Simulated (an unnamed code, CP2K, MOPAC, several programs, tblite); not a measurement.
Energy against volume for an ordered 4-atom cell of InGaN2 on the wurtzite lattice (P3m1), at fixed shape and fractional coordinates, computed by several methods (PBE and r2SCAN, where shown, with plane waves in the unnamed code); the cell shown is that of r2SCAN. With free coordinates or axes held, a curve is too stiff, and on another method's shape its minimum isn't the method's own volume. The symmetry is P3m1 (No. 156, trigonal); conventional cell a = 3.359 Å, c = 5.505 Å, 13.45 Å³ an atom. Around Ga lie 4 N at 1.92–2.03 Å; around In lie 4 N at 2.10–2.18 Å; around N lie 1 Ga at 1.92 Å and 3 In at 2.10 Å; around N lie 3 Ga at 2.03 Å and 1 In at 2.18 Å. All values are calculated for a non-magnetic cell, which may be hypothetical. Energies count from each curve's lowest point; fits are third-order Birch-Murnaghan.

```yaml
crystal:
  lattice:
    - [3.35939, 0.00000, 0.00000]
    - [-1.67969, 2.90931, 0.00000]
    - [0.00000, 0.00000, 5.50480]
  atoms:
    - { symbol: Ga, position: [0.33333, 0.66667, 0.00242] }
    - { symbol: In, position: [0.66667, 0.33333, 0.50027] }
    - { symbol: N, position: [0.33333, 0.66667, 0.35170] }
    - { symbol: N, position: [0.66667, 0.33333, 0.89561] }
```

PBE/SZV (CP2K), on the shape of the cell shown:
```csv
V (Å³/atom),E (meV/atom)
11.836,291.25
12.643,122.45
13.450,32.07
14.257,0.00
15.064,9.01
```
V₀ = 14.45 Å³ an atom and B₀ = 137 GPa.

PM7 (MOPAC), on the shape of the cell shown, as a cluster of 72 atoms at the zone centre:
```csv
V (Å³/atom),E (meV/atom)
11.836,255.07
12.643,68.35
13.450,0.00
14.257,20.20
15.064,109.49
```
V₀ = 13.64 Å³ an atom and B₀ = 280 GPa.

GFN2-xTB (tblite), on the shape of the cell shown, as a cluster of 72 atoms at the zone centre:

| V (Å³/atom) | E (meV/atom) |
| --- | --- |
| 11.836 | 13.23 |
| 12.643 | 0.00 |
| 13.450 | 22.88 |
| 14.257 | 69.93 |
| 15.064 | 133.11 |

V₀ = 12.49 Å³ an atom and B₀ = 118 GPa.

Question: PBE/DZVP (CP2K), on the shape of the cell shown, gives
```
V (Å³/atom)  E (meV/atom)
     11.836        215.62
     12.643         77.55
     13.450         11.83
     14.257          0.00
     15.064         26.47
```
What equilibrium volume and bulk modulus follow?

Answer: V₀ = 14.07 Å³ an atom and B₀ = 144 GPa.

light PBE (260 eV and a coarse mesh), on the shape of the cell shown:

| V (Å³/atom) | E (meV/atom) |
| --- | --- |
| 12.374 | 92.14 |
| 12.912 | 21.92 |
| 13.450 | 1.56 |
| 13.988 | 0.00 |
| 14.526 | 20.99 |
| 15.064 | 45.02 |

The points scatter about the fit by more than 0.3 meV an atom, since at so low a cutoff the number of plane waves jumps with the volume, so no fit is quoted.

Wall times, where recorded: PBE single point in the unnamed code (6 runs, 4 atoms), 0.42 to 0.6 s each on 2 threads. They ran on Intel Xeon 6975P-C (Granite Rapids). The hosts were shared, and the unnamed code was a development build.
